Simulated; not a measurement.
A relaxed cell of DyZn is given with its symmetry left out. The cell was found from a structure generator's guess, not taken from experiment.

Theory: DFT PBE, scalar-relativistic, plane waves, PAW, and for the lanthanide a 4f-in-core norm-conserving potential. Cutoff 630 eV, Γ-centred mesh, Gaussian smearing, no spin polarisation.

```
Dy Zn
1.0
     4.97741    0.00000    0.00000
    -2.48870    4.31056    0.00000
     0.00000    0.00000    4.55830
Dy Zn
2 2
Direct
  0.33333 0.66667 0.75000
  0.66667 0.33333 0.25000
  0.00000 0.00000 0.25000
  0.00000 0.00000 0.75000
```

Formation energies are uncorrected and refer to the elements' standard structures at the same level.

**Question.** What space group does it have?

**Answer.** P6_3/mmc (No. 194). Conventional cell: a = 4.977 Å, c = 4.558 Å. Dy has 3 Zn at 2.87 Å, 6 Dy at 3.67 Å and 6 Zn at 3.67 Å; Zn has 2 Zn at 2.28 Å and 3 Dy at 2.87 Å.

**Question.** How far does it lie from the elements in energy?

**Answer.** −0.11 eV/atom.

**Question.** Is it a metal?

**Answer.** Yes, bands cross the Fermi level on the 12×12×8 mesh.

The last run used a 12×12×8 mesh (in the run's order of axes) for its 4-atom cell and Gaussian smearing of 0.10 eV. A structure relaxed within its symmetry needn't be a true minimum. Another cell of the same search, in Pm-3m, lies 249 meV/atom lower, so this cell isn't the stable form at this level.

The lanthanide is trivalent by construction, without f bands, f moments or other valences. The reference runs of the other elements, and any phases without the lanthanide, used 420 eV, which shifts energies against them by under 10 meV/atom. The lanthanide's reference is the lowest of its hcp, dhcp and fcc cells.

Run times: 3 of the runs behind this (PBE cell relaxation; inputs of 2 to 4 atoms) took 28 s to 2.6 min of wall time each, on one thread of Arm Neoverse V1. Launch command: `dft run input.yaml --threads 1 --pin off --max-ram 2816MiB --backend cpu --events-out ev --progress --plain --runs-dir out`. The hosts were shared, so the times are rough. The program was a development build.
